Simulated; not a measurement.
# GaSb3 under compression: one row to predict

The structure comes from a proposed guess, relaxed at this level; another structure or a mixture of phases may lie lower.

Level of theory: DFT PBE, scalar-relativistic, plane waves, PAW. Plane waves to 420 eV, a 12×12×2 mesh through Γ for the 8-atom cell and 0.10 eV Gaussian smearing; no spin polarisation.

```xyz
8
Lattice="4.3973 0.0000 0.0000 -2.1986 3.8081 0.0000 0.0000 0.0000 14.8156" Properties=species:S:1:pos:R:3 pbc="T T T"
Ga    0.0000    2.5388    0.9617
Ga    2.1986    1.2694    4.5565
Sb    0.0000    0.0000   14.8107
Sb    0.0000    2.5388    3.6908
Sb    2.1986    1.2694    7.2989
Sb    0.0000    0.0000    8.7821
Sb    0.0000    2.5388   10.9686
Sb    2.1986    1.2694   12.5043
```

The cell was set to several volumes, with shape and atoms relaxed at each where symmetry leaves them free. Pressure is positive in compression, and energies count from the lowest row. No row has a gap on its mesh.

| row | V (Å³/atom) | P (GPa) | ΔE (meV/atom) |
| --- | --- | --- | --- |
| 1 | 27.290 | 7.21 | 73.0 |
| 2 | 28.221 | 4.87 | 38.1 |
| 3 | 29.151 | ? | ? |
| 4 | 30.081 | 1.31 | 3.6 |
| 5 | 31.012 | 0.01 | 0.0 |
| 6 | 31.942 | -1.06 | 3.2 |
| 7 | 32.872 | -1.86 | 11.7 |
| 8 | 34.113 | -2.61 | 29.2 |

**Question.** Find B = −V·ΔP/ΔV from rows 4 and 6 and from rows 1 and 2, and from the two its slope B′ and its value B0 at zero pressure.

**Answer.** Rows 4 and 6 give −(30.081 + 31.942)/2 × (-1.06 − (1.31))/(31.942 − 30.081) = 39.5 GPa at a mean pressure of 0.12 GPa. Rows 1 and 2 give −(27.290 + 28.221)/2 × (4.87 − (7.21))/(28.221 − 27.290) = 69.8 GPa at a mean pressure of 6.04 GPa. So B′ = (69.8 − 39.5)/(6.04 − (0.12)) = 5.12 and B0 = 39.5 − 5.12 × (0.12) = 38.9 GPa. A third-order Birch–Murnaghan fit to all the energies gives B0 = 38.2 GPa and B′ = 6.3.

**Question.** Estimate the pressure and energy of row 3.

**Answer.** From row 5, V0 = 31.012 × (1 + (0.01)/38.9) = 31.020 Å³/atom. Murnaghan's form P = (B0/B′)·[(V0/V)^B′ − 1] gives (38.9/5.12) × [(31.020/29.151)^5.12 − 1] = 2.85 GPa; the computed pressure is 2.91 GPa, so the estimate is off by -0.06 GPa. The work of compression from row 4, with the mean of the two pressures, gives ΔE = 3.6 + (2.85 + 1.31)/2 × (30.081 − 29.151)/160.2 × 1000 = 15.7 meV/atom (1 eV/Å³ = 160.2 GPa); the computed value is 15.7 meV/atom.

These runs have no spin–orbit coupling, which can matter for Sb. The zero gap may come from the functional, which often closes small gaps, or the cell may be a true semimetal. All volumes keep the k mesh of the relaxed cell. A later test with randomly moved atoms came back to the same energy, though modes that don't fit the test's cell weren't probed.

The cell stiffens steadily as it shrinks, with the bulk modulus rising from 39.5 to 69.8 GPa between the two pairs of rows. The coordinates suggest why: tetrahedrally bonded Ga–Sb slabs alternate with puckered Sb bilayers, joined by Sb–Sb contacts clearly longer than the bonds within the bilayers, much as in elemental antimony. These weak contacts probably take up much of the first compression, after which short-range repulsion and the stiffer covalent bonds resist more strongly. On expansion the same contacts would loosen first, in line with the ever flatter pressure curve.

The slope of 5.12 is an average over a wide pressure range, whereas the fitted 6.3 refers to zero pressure. Since B′ normally falls under compression, the two needn't conflict, and a slope too low near equilibrium would also explain why the estimate for row 3 falls slightly short. Without the cell shape and bond lengths at each volume, the split of the compression between the layers and the spaces separating them remains open.

Wall times with 8 atoms in the input, where recorded: PBE cell relaxation (2 runs), 26 s to 3.3 min each; PBE fixed-volume relaxation (7 runs), 2.1 to 3.5 min each. They ran on one thread of Intel Xeon 6975P-C (Granite Rapids). Launch command: `dft run input.yaml --threads 1 --pin off --max-ram 2560MiB --backend cpu --events-out ev --progress --plain --runs-dir out`. The times give a sense of scale, and aren't a controlled comparison. The hosts were shared, so the times are rough. The program was a development build.
